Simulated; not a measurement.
# Rb2GeBr6, a cell with some sites substituted

```
Ge Rb Br
1.0
     0.01297    5.21663    5.31559
     5.21178    0.04272    5.28584
     5.29323    5.26833   -0.03873
Ge Rb Br
1 2 6
Direct
  0.01493 0.98526 0.99022
  0.25476 0.23248 0.24587
  0.81114 0.74035 0.70469
  0.77489 0.19011 0.20281
  0.22621 0.76497 0.25050
  0.24239 0.76075 0.71086
  0.70112 0.22617 0.72705
  0.26856 0.28053 0.76085
  0.71564 0.81148 0.21550
```

The numbers come from plane-wave PAW DFT: PBE, no spin polarisation, 420 eV, 3×3×3 (shifted by 0, 0.5, 0 steps) k points, fermi-dirac occupations (width 0.1 eV). Nothing was relaxed.

- Forces: The largest is on Br4: 4.23 eV/Å, components (4.05, -0.57, 1.05). It makes 160° with the line to a nearest neighbour, Ge1 at 2.20 Å, pointing away from it.
- Formation energy: -0.84 eV an atom against the elements' usual phases (free molecules for gases, crystals otherwise, with no correction for O₂ or N₂), so it is bound against them; other compounds may still compete. Relaxing would lower it.
- Electronic structure: It is a metal, with about 1.6 states/eV a cell as the mean within 0.25 eV of the Fermi level, mostly Br p (90 %).
- Stress: The pressure is 3.0 GPa (compression positive), so with the atoms held at these fractions the cell would first expand; the forces are large, so a full relaxation may end otherwise. The principal stresses 1.4, 1.7, 6.1 GPa differ, so its shape would change too.

Origin: a cell with some sites substituted, so it need not be a known compound. Caveats: the k mesh is coarse if the cell is a metal; atoms or cell far from equilibrium.

Cost: the run behind this (9 atoms in its input) took 29 s of wall time on 2 threads (processor not recorded). The program was a development build.
